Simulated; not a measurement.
**Structure relaxation of Be2Zn2C**

Method: DFT PBE, scalar-relativistic, plane waves, PAW. Cutoff 420 eV, Γ-centred k mesh, Gaussian smearing, no spin polarisation in the final step.

The start puts Be2Zn2C on the sites of a reported Sc2SO2 cell (P6_3/mmc, No. 194), with C in place of S, Be in place of Sc, Zn in place of O, at a guessed volume.

```yaml
crystal:
  lattice:
    - [3.19169, 0.00000, 0.00000]
    - [-1.59584, 2.76408, 0.00000]
    - [0.00000, 0.00000, 11.35263]
  atoms:
    - { symbol: Be, position: [0.33333, 0.66667, 0.89298] }
    - { symbol: Be, position: [0.66667, 0.33333, 0.39298] }
    - { symbol: Be, position: [0.33333, 0.66667, 0.60702] }
    - { symbol: Be, position: [0.66667, 0.33333, 0.10702] }
    - { symbol: Zn, position: [0.33333, 0.66667, 0.06610] }
    - { symbol: Zn, position: [0.66667, 0.33333, 0.56610] }
    - { symbol: Zn, position: [0.33333, 0.66667, 0.43390] }
    - { symbol: Zn, position: [0.66667, 0.33333, 0.93390] }
    - { symbol: C, position: [0.00000, 0.00000, 0.25000] }
    - { symbol: C, position: [0.00000, 0.00000, 0.75000] }
```

Steps on the 6×6×2 mesh (10 atoms). 12 of 26 steps are shown, and the free energy counts from the last. Trial steps that were taken back and renewals of the plane-wave basis can be among the rows.

```
step  ΔF (meV/atom) V (Å³/atom) P (GPa) largest force component (eV/Å)
   1         1937.3        10.02    49.99                           7.021
   3          826.7        10.45    12.72                           4.164
   6          438.1        11.24    -2.48                           0.613
   8          293.7        10.84    -0.56                           0.182
  10          178.8        10.54     1.36                           0.145
  12          115.0        10.40    -0.15                           0.674
  15          110.4        10.39     0.13                           0.003
  17           38.8        10.61     2.49                           0.087
  19           10.0        10.96     1.04                           0.156
  21            5.0        11.11     0.13                           0.029
  24            0.3        11.34    -0.29                           0.004
  26            0.0        11.31     0.00                           0.003
```

Steps on the 18×18×2 mesh (10 atoms). 4 of 5 steps are shown, and the free energy counts from the last.

| step | ΔF (meV/atom) | V (Å³/atom) | P (GPa) | largest force component (eV/Å) |
| --- | --- | --- | --- | --- |
| 1 | 4.9 | 11.31 | -0.67 | 0.332 |
| 2 | 0.8 | 11.15 | 0.06 | 0.227 |
| 3 | -0.2 | 11.09 | 0.21 | 0.023 |
| 5 | 0.0 | 11.11 | 0.02 | 0.005 |

A final relaxation ran on a 18×18×2 mesh. The relaxed crystal, P6_3/mmc (No. 194):

```
Be Zn C
1.0
     2.69679    0.00000    0.00000
    -1.34840    2.33549    0.00000
     0.00000    0.00000   17.64719
Be Zn C
4 4 2
Direct
  0.33333 0.66667 0.80363
  0.66667 0.33333 0.30363
  0.33333 0.66667 0.69637
  0.66667 0.33333 0.19637
  0.33333 0.66667 0.06868
  0.66667 0.33333 0.56868
  0.33333 0.66667 0.43132
  0.66667 0.33333 0.93132
  0.00000 0.00000 0.25000
  0.00000 0.00000 0.75000
```

| Quantity | Value |
| --- | --- |
| Volume per atom | 11.11 Å³ |
| Density | 4.80 g/cm³ |
| Energy over the elements | 0.37 eV/atom |
| Gap on the 18×18×2 mesh | 0 eV (a metal) |

The zero of energy is the elements' standard structures at the same level; no fitted shifts are applied.

The final run used a 18×18×2 mesh on its 10-atom cell and 0.10 eV smearing. The k mesh leaves about 4 meV/atom of noise in metals.

A structure relaxed within its symmetry needn't be a true minimum.

Cost: 3 runs of about 4.7 core-minutes in all, on Arm Neoverse V2 (shared hosts).